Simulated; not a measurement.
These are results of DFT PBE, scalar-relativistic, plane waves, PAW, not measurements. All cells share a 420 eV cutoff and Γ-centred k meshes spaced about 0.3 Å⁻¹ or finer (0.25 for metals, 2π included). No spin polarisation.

A search over trial structures of Si5N3 gave this relaxed cell.

```xyz
16
Lattice="2.8809 0.0000 0.0000 -1.4405 2.4949 0.0000 0.0000 0.0000 31.4922" Properties=species:S:1:pos:R:3 pbc="T T T"
Si    1.4405    0.8316   13.2031
Si    0.0000    1.6633    6.3288
Si    0.0000    1.6633    8.7671
Si    1.4405    0.8316   10.7959
Si    0.0000    0.0000    1.2010
Si    0.0000    0.0000   30.2912
Si    0.0000    1.6633   18.2891
Si    1.4405    0.8316   25.1634
Si    1.4405    0.8316   22.7252
Si    0.0000    1.6633   20.6963
N     0.0000    1.6633   13.7675
N     0.0000    0.0000    5.7588
N     0.0000    1.6633    1.7674
N     1.4405    0.8316   29.7249
N     1.4405    0.8316   17.7248
N     0.0000    0.0000   25.7334
```

Wave vectors count in units of this cell's reciprocal vectors.

Task: Is this structure dynamically stable?

Result: No. The phonons at Γ go imaginary, to 112i cm⁻¹ at q = (0.00, 0.00, 0.00). (Phonon run: 12×12×1 k mesh, Gaussian smearing of 0.10 eV.) A kick in a repeat of the cell lowered it by 74 meV/atom on a coarse mesh, into P-1, which no converged run confirmed. Si on its first site is surrounded by 3 N at 1.76 Å and 1 Si at 2.41 Å; around Si on its second site lie 3 N at 1.76 Å and 1 Si at 2.44 Å; Si on its third site has 1 Si at 2.44 Å, 3 Si at 2.62 Å and 6 Si at 2.88 Å; N on its first site is surrounded by 3 Si at 1.76 Å; 4 more sites not described.

No dispersion correction is applied, so the spacing and binding between layers, chains or molecules are poorly described. Phonons of metals hang on the k mesh and the smearing.

Wall-clock times, where recorded: PBE cell relaxation (16 atoms), 51 s on one thread; PBE phonon run, 7.5 min on 3 threads. They ran on Intel Xeon Platinum 8259CL (Skylake/Cascade Lake). Launch command of the longer: `dft run input.yaml --threads 3 --pin off --max-ram 7680MiB --backend cpu --events-out ev --progress --plain --runs-dir out`. Each time covers all that its run computed. The hosts were shared with other jobs. The program was a development build.
